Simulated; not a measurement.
Computed with an electronic-structure code, DFT PBE, scalar-relativistic, plane waves, PAW. All cells share a 420 eV cutoff and Γ-centred k meshes spaced at most about 0.3 Å⁻¹ (about 0.25 or finer for metals, 2π included). No spin polarisation in the final relaxations.

These are static total energies at zero pressure.

Two relaxed structures of Si₅N:

A.

```
Si N
1.0
     0.00000    3.78829    3.78829
     3.78829    0.00000    3.78829
     3.78829    3.78829    0.00000
Si N
5 1
Direct
  0.08281 0.63906 0.63906
  0.63906 0.08281 0.63906
  0.63906 0.63906 0.08281
  0.63906 0.63906 0.63906
  0.00000 0.00000 0.00000
  0.50000 0.50000 0.50000
```

B.

```
Si N
1.0
     3.86467    0.00000    0.00000
    -1.93233    3.34690    0.00000
     0.00000    0.00000    9.97014
Si N
5 1
Direct
  0.00000 0.00000 0.00000
  0.33333 0.66667 0.82080
  0.33333 0.66667 0.17920
  0.33333 0.66667 0.50000
  0.00000 0.00000 0.50000
  0.33333 0.66667 0.00000
```

Question: Which would you expect to be lower, and how large is the difference?

Answer: A is lower, by 100 meV/atom. A has space group F-43m (No. 216), 18.1 Å³/atom and no gap on its mesh; B has space group P-6m2 (No. 187), 21.5 Å³/atom and no gap. Counting Si atoms around N (those within 1.25 times the shortest such distance or 1.15 times the sum of covalent radii, 1.27 where that leaves under three; a plus sign parts nearer from farther groups), A has N 4 and B has N 2+3. A holds Si–Si units of three or more atoms (shortest 2.38 Å); B holds Si–Si nets (shortest 2.23 Å). Even the lower one lies +0.81 eV/atom against the reference forms of the elements (uncorrected), so neither is stable at this level. Both come from invented guesses. A third cell relaxed alike, in P-6m2, lies 0.33 eV/atom below the lower of the two.

Weakly bound directions are ill-defined at this level, which has no dispersion term (P-6m2), and this can change margins and order among such cells. Cells relaxed within their symmetry can be saddle points.

Cost: 3 of the runs behind this (PBE cell relaxation; inputs of 6 atoms) took 26 s to 2.5 min of wall time each, on one thread of Intel Xeon at 2.7 GHz. Launch command: `dft run input.yaml --threads 1 --pin off --max-ram 2560MiB --backend cpu --events-out ev --progress --plain --runs-dir out`. The hosts were shared with other jobs. The program was a development build.
